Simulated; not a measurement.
A free-standing Janus 2H monolayer of GeClBr was relaxed with 4 functionals, cell and atoms free, the symmetry of the start kept (meshes: PBE 12×12×1, r2SCAN 12×12×1, PBEsol 12×12×1, LDA 12×12×1). No spin polarisation. The prototype was imposed, so other structures may be more stable.

The r2SCAN result:
```
CELL_PARAMETERS angstrom
3.82217 0.00000 0.00000
-1.91109 3.31010 0.00000
0.00000 0.00000 29.67905
ATOMIC_POSITIONS crystal
Ge 0.33333 0.66667 0.30527
Cl 0.66667 0.33333 0.35950
Br 0.66667 0.33333 0.24497
```
Periodic in the plane only; c spans the vacuum.

In-plane lattice: a = 3.822 Å, b = 3.822 Å, γ = 120.0°; thickness between the outer nuclei 3.40 Å. Ge has 3 Cl at 2.73 Å and 3 Br at 2.84 Å; Cl has 3 Ge at 2.73 Å; Br has 3 Ge at 2.84 Å.

(1) Order the functionals by the relaxed area, smallest first.
A. PBE
B. LDA
C. r2SCAN
D. PBEsol

(2) What lattice does PBE give?

(3) How does the cell change with PBEsol?

(4) Held at the r2SCAN cell, what mean stress do LDA and PBE find, and does its sign point to their own minimum?

Answers

(1) B (3.98 Å²/atom), D (4.11 Å²/atom), C (4.22 Å²/atom), A (4.32 Å²/atom).

(2) a = 3.868 Å; the area differs by +2.4 % from r2SCAN's. Ge is surrounded by 3 Cl at 2.75 Å and 3 Br at 2.86 Å; Cl is surrounded by 3 Ge at 2.75 Å; Br is surrounded by 3 Ge at 2.86 Å.

(3) a = 3.774 Å; the area differs by -2.5 % from r2SCAN's. Ge is surrounded by 3 Cl at 2.70 Å and 3 Br at 2.81 Å; Cl is surrounded by 3 Ge at 2.70 Å; Br is surrounded by 3 Ge at 2.81 Å.

(4) Yes. LDA -1.68 N/m, and its relaxed area is -5.6 % from r2SCAN's; PBE +0.63 N/m, and its relaxed area is +2.4 % from r2SCAN's. Compression counts positive, so a positive stress asks for a larger cell.

Wall time of the runs with 3 atoms in the input: LDA single point, 9.4 s; PBE band structure, 12 s; PBEsol relaxation, 33 s; LDA relaxation, 37 s; PBE relaxation, 66 s; r2SCAN relaxation, 87 s. They ran on 4 threads (processor not recorded). Launch command: `dft run input.yaml --threads 4 --pin off --max-ram 5529MiB --backend cpu --events-out ev --progress --plain --runs-dir out`. Each time covers all that its run computed. The program was a development build.
